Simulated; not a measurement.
A plane-wave run on CuNiTe2

The input, for the program (plane waves, PAW):

```yaml
crystal:
  lattice:
    - [3.023134, 0.0, 0.0]
    - [0.0, 3.92426, 0.0]
    - [0.0, 0.0, 6.661553]
  atoms:
    - { symbol: Te, position: [0.5, 0.5, 0.779] }
    - { symbol: Cu, position: [0.5, 0.0, 0.539] }
    - { symbol: Ni, position: [0.0, 0.5, 0.462] }
    - { symbol: Te, position: [0.0, 0.0, 0.22] }
  symmetry: { tolerance: 0.0003 }
kpoints:
  mp_grid: { grid: [11, 9, 5], shift: [0, 0, 0] }
  band_path:
    path:
      - [0.0, 0.0, 0.0]
      - [0.5, 0.0, 0.0]
      - [0.5, 0.5, 0.0]
      - [0.0, 0.5, 0.0]
      - [0.0, 0.0, 0.0]
      - [0.0, 0.0, 0.5]
      - [0.5, 0.0, 0.5]
      - [0.5, 0.5, 0.5]
      - [0.0, 0.5, 0.5]
      - [0.0, 0.0, 0.5]
      - [0.5, 0.0, 0.0]
    npoints: 6
magnetization:
  spin_polarized: false
scf:
  occupations: { method: fermi_dirac, width: 0.045 }
  lower_state_search: "off"
  max_iter: 200
hamiltonian:
  pseudopotentials: { kind: paw }
  xc: pbe
basis:
  ecutwfc: 420
  fft_grid_basis: typed
output:
  forces: true
  stress: true
  eigenvalues: true
  bader: true
  populations: true
  elf: true
  write_potential: true
  volumetric_format: npy
  dos:
    e_range: [-12, 8]
    de: 0.05
    projected: { site_lists: { Cu: [Cu], Ni: [Ni], Te: [Te] } }
checkpoint:
  read: saved_state
```

The run starts from an earlier solution of this cell. 

Excerpt of what it printed:

```
Pseudopotentials: kind: paw
Pseudopotential: Te, paw, valence charge 16, recommended cutoff 420 eV (normal), Te.paw
Pseudopotential: Cu, paw, valence charge 19, recommended cutoff 420 eV (normal), Cu.paw
Pseudopotential: Ni, paw, valence charge 18, recommended cutoff 420 eV (normal), Ni.paw
Functional definition: PBE
  exchange = pbe_x(kappa = kappa, mu = beta*pi^2/3)
  correlation = pbe_c(beta = beta)
Crystal: 4 atoms, lattice volume = 79.030 Å³
Basis set: ecut = 420 eV, 1505 PW (Γ), exchange–correlation on 48×54×90 points (8 copies of the dense FFT grid, shifted against one another)
Bands: 42, of which v1, the nominal top of the filled ones, is band 35 counted from 1 (34 counted from 0)
Symmetry: 4 space group operations
Space group: Pmm2 (ITA 25), of the structure as read, at distance tolerance 1.3e-3 Å
k-points: 90 of 495 (time reversal used)
Initial density: read from a saved state, or passed on in memory by an earlier SCF of this step, an earlier step, the calling program or the single point that the run made first
Functional: x = pbe(κ = 0.804, μ = 0.2195), c = pbe(β = 0.0667)
Free energy (F): -26424.8271 eV
Harris-Foulkes:  -26424.8271 eV  (|F-HF|=4.52e-8)
Internal energy: -26424.8104 eV  (E = F + TS)
E sigma→0 (E₀):  -26424.8187 eV
Entropy (-TS):   -0.0168 eV (-4.189 meV/atom)
Fermi energy:    13.2513 eV
--- Per-component energies (eV) ---
  E_band       = -1201.6425
  E_kinetic    = 950.9642
  E_local      = -14039.8785  (includes V_loc(G=0)·N_el)
  E_nonlocal   = 413.7742
  E_hartree    = 6830.2540
  E_xc         = -424.9025
  E_vxc        = -435.9609  (∫ρ·V_xc dr)
  E_paw        = -12625.1561  (= ΣΔE_a)
  E_vpaw       = -1751.0558  (= ΣTr[D̂ρ^β])
  E_aug_tail   = 0.0004  (compensation charges beyond the density's cutoff)
  E_ewald      = -7529.8661
  E_smearing   = -0.0168  (= −TS)
--- Stress (GPa, compression-positive) ---
       11.8184       0.0000       0.0000
        0.0000       6.1329       0.0000
        0.0000       0.0000       7.9646
  P = ⅓ Tr σ = 8.6386 GPa (86.386 kbar)
--- Löwdin populations: 4 sites ---
  site symbol       q [e]
     0     Te     16.1110
     1     Cu     18.5307
     2     Ni     17.6969
     3     Te     16.0754
  spilling = 0.0085 (of n_electrons = 69.0000)
```

Absolute energies hang on the potentials; compare differences alone.

Origin: a known structure type with other elements, at an estimated volume, so it need not be a known compound. Caveats: no spin polarisation, so a magnetic state may lie lower.

Run time: the run behind this (4 atoms in its input) took 2.4 min (wall time) on one thread (processor not recorded). The program was a development build.
